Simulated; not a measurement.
**Zr started on a Si site in α-quartz SiO2, 72 atoms, charge 0**

All numbers come from an electronic-structure code (PAW, plane waves, no spin–orbit coupling) at the single k point (¼, ¼, ¼) without its symmetry partners. The atoms were relaxed with PBEsol in a fixed cell; other functionals are single points on those atoms unless said otherwise. The valence top and gap of the host come from its small cell on a dense mesh, with the band extrema sought between the mesh points, lined up by the mean potential, PBEsol gap 5.72 eV, HSE06 gap 7.67 eV.

Relaxed structure:

```
Si Zr O
1.0
     9.90164    0.00000    0.00000
    -4.95082    8.57507    0.00000
     0.00000    0.00000   10.88588
Si Zr O
23 1 48
Cartesian
  2.3173 0.0483 1.8516
  -2.6483 8.5408 7.3815
  -0.1889 4.2773 1.8206
  -0.2999 4.4743 7.3480
  2.2394 8.5114 1.8025
  2.3618 8.5566 7.2778
  4.8996 4.2668 1.7391
  4.8353 4.1863 7.2165
  8.7186 1.9749 3.5123
  -1.1163 2.0293 9.0444
  6.2299 6.3229 3.6161
  6.2521 6.1998 9.0926
  4.0234 1.9814 3.5481
  3.7998 1.9772 9.0747
  1.2069 6.2771 3.6799
  1.2476 6.3746 9.1551
  1.3445 2.3273 0.0040
  -1.1961 6.5866 0.0394
  -1.2623 6.6407 5.4969
  6.3023 2.2543 10.8572
  6.3821 2.2276 5.3998
  3.7543 6.5021 0.0042
  3.7379 6.4742 5.4467
  1.4043 2.4347 5.4447
  1.4139 1.2119 1.1815
  1.3254 1.1514 6.8977
  -1.0896 5.4698 1.2084
  -1.3034 5.6068 6.7594
  6.2888 1.0995 1.1179
  6.3961 1.1182 6.5819
  3.8635 5.3583 1.1474
  3.8703 5.3206 6.5796
  3.3021 0.6239 3.0160
  3.2925 0.5273 8.5470
  0.6834 4.8561 3.0745
  0.5931 5.0136 8.5855
  8.1039 0.5842 2.9690
  8.2970 0.6291 8.3924
  5.7908 4.9274 2.9208
  5.7359 4.8101 8.4238
  3.1961 2.6570 4.7582
  2.8058 2.5641 10.2205
  0.2158 6.8197 4.8499
  0.2697 6.9320 10.3215
  7.8713 2.5003 4.8097
  7.7767 2.4594 10.2349
  5.1675 6.7572 4.7536
  5.2097 6.7316 10.2202
  0.3332 1.7204 3.9926
  0.3459 1.8316 9.7096
  -2.2301 6.0987 4.3146
  -2.1917 6.0024 9.7782
  5.5045 1.6760 4.1387
  5.2833 1.7918 9.6857
  2.6722 6.0081 4.3157
  2.7108 6.0213 9.7467
  -1.1926 3.1140 2.3477
  -1.1169 3.1741 7.8840
  -3.6011 7.4973 2.4998
  -3.5465 7.3142 7.9253
  4.0467 3.0196 2.3067
  3.8662 3.0229 7.8218
  1.2958 7.3688 2.4724
  1.3745 7.4782 7.9747
  0.8174 3.7094 0.6759
  0.6933 4.0923 6.1346
  -1.7494 7.9668 0.6653
  -1.7682 8.0683 6.0855
  5.8724 3.6982 0.5738
  5.8011 3.5983 6.0472
  3.2212 7.8755 0.6744
  3.2664 7.8542 6.1377
```

Chemical potentials μ are those of reference phases of the elements at zero temperature by the same functional (the usual solids, diamond for C, grey Sn, and the molecules H2, N2, O2, F2, Cl2, Br2 and S8).

```
functional  E(defect) − E(host) − Σ nμ + q·E_VBM (eV)  monopole (eV)  alignment (eV)  formation energy at E_F = VBM (eV)  moment (μB)            wall time, shared host
    PBEsol                                      -0.45           0.00            0.00                               -0.45  0 (no spin)  14 s on NVIDIA H100 (relaxation)
     HSE06                                      -0.51           0.00            0.00                               -0.51  0 (no spin)               45 s on NVIDIA H100
```

HSE06 one-electron levels near the gap (the ten most localised at most), from the host's valence top:

```tsv
level (eV)	spin	filling	atoms sharing it	element of the atom with most weight
-0.29	both	2.00	33.1	spread
-0.27	both	2.00	34.0	spread
-0.24	both	2.00	36.9	spread
-0.21	both	2.00	32.2	spread
-0.16	both	2.00	36.0	spread
-0.12	both	2.00	32.1	spread
-0.07	both	2.00	33.8	spread
-0.02	both	2.00	31.6	spread
0.03	both	2.00	34.4	spread
0.05	both	2.00	21.7	spread
```

All elements are taken at their own reference at once; growth conditions shift these energies, within the limits that competing phases set.

The runs had no spin; a d shell or close levels can favour a state with a moment.

One k point and a cell of this size can leave errors of several tenths of an eV in such numbers.
